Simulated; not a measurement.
Input, command and steps of a relaxation.

```yaml
crystal:
  lattice:
    - [2.6175835664, 0.0, 0.0]
    - [-1.3087917832, 2.266893865, 0.0]
    - [0.0, 0.0, 4.2748178439]
  atoms:
    - { symbol: Co, position: [0.0, 0.0, 0.0], spin: 1.31 }
    - { symbol: H, position: [0.6666666667, 0.3333333333, 0.25] }
    - { symbol: Co, position: [0.3333333333, 0.6666666667, 0.5], spin: 1.31 }
    - { symbol: H, position: [0.6666666667, 0.3333333333, 0.75] }
basis:
  ecutwfc: 420
kpoints:
  mp_grid: { grid: [18, 18, 9] }
hamiltonian:
  xc: pbe
scf:
  occupations: { method: gaussian, width: 0.1 }
output:
  forces: true
  stress: true
  eigenvalues: true
  populations: true
magnetization:
  spin_polarized: true
relax:
  adjacent_minimum: "off"
  f_tol: 0.01
  max_steps: 45
  cell: { stress_tol: 0.05 }
```

```bash
dft run input.yaml --threads 2 --pin off --max-ram 4096MiB --backend cpu --events-out ev --progress --plain --runs-dir out
```

Method: DFT PBE, scalar-relativistic, plane waves, PAW.

Of 4 frames 4 are shown, positions in Å and forces in eV/Å; the SCF threshold varies from step to step. Steps run on the plane waves of an earlier cell, with a Pulay correction in the pressure. The basis is chosen afresh for the last frame, the zero of the energies, and can be on the way; energy and pressure step there, also at an unchanged geometry.

```xyz
4
Lattice="2.6176 0.0000 0.0000 -1.3088 2.2669 0.0000 0.0000 0.0000 4.2748" Properties=species:S:1:pos:R:3:forces:R:3 pbc="T T T" step=1 free_energy_over_end_meV_per_atom=0.10 pressure_GPa=1.04
Co    0.0000    0.0000    0.0000    0.0000    0.0000    0.0000
H     1.3088    0.7556    1.0687    0.0000    0.0000    0.0000
Co    0.0000    1.5113    2.1374    0.0000    0.0000    0.0000
H     1.3088    0.7556    3.2061    0.0000    0.0000    0.0000
4
Lattice="2.6201 0.0000 0.0000 -1.3101 2.2691 0.0000 0.0000 0.0000 4.2797" Properties=species:S:1:pos:R:3:forces:R:3 pbc="T T T" step=2 free_energy_over_end_meV_per_atom=0.05 pressure_GPa=0.38
Co    0.0000    0.0000    0.0000    0.0000    0.0000    0.0000
H     1.3101    0.7564    1.0699    0.0000    0.0000    0.0000
Co    0.0000    1.5127    2.1398    0.0000    0.0000    0.0000
H     1.3101    0.7564    3.2098    0.0000    0.0000    0.0000
4
Lattice="2.6216 0.0000 0.0000 -1.3108 2.2704 0.0000 0.0000 0.0000 4.2823" Properties=species:S:1:pos:R:3:forces:R:3 pbc="T T T" step=3 free_energy_over_end_meV_per_atom=0.06 pressure_GPa=0.00
Co    0.0000    0.0000    0.0000    0.0000    0.0000    0.0000
H     1.3108    0.7568    1.0706    0.0000    0.0000    0.0000
Co    0.0000    1.5136    2.1412    0.0000    0.0000    0.0000
H     1.3108    0.7568    3.2117    0.0000    0.0000    0.0000
4
Lattice="2.6216 0.0000 0.0000 -1.3108 2.2704 0.0000 0.0000 0.0000 4.2823" Properties=species:S:1:pos:R:3:forces:R:3 pbc="T T T" step=4 free_energy_over_end_meV_per_atom=0.00 pressure_GPa=0.01
Co    0.0000    0.0000    0.0000    0.0000    0.0000    0.0000
H     1.3108    0.7568    1.0706    0.0000    0.0000    0.0000
Co    0.0000    1.5136    2.1412    0.0000    0.0000    0.0000
H     1.3108    0.7568    3.2117    0.0000    0.0000    0.0000
```

It took 20 s on 2 threads of Intel(R) Xeon(R) 6975P-C (Granite Rapids) (shared host), peak memory 0.49 GiB.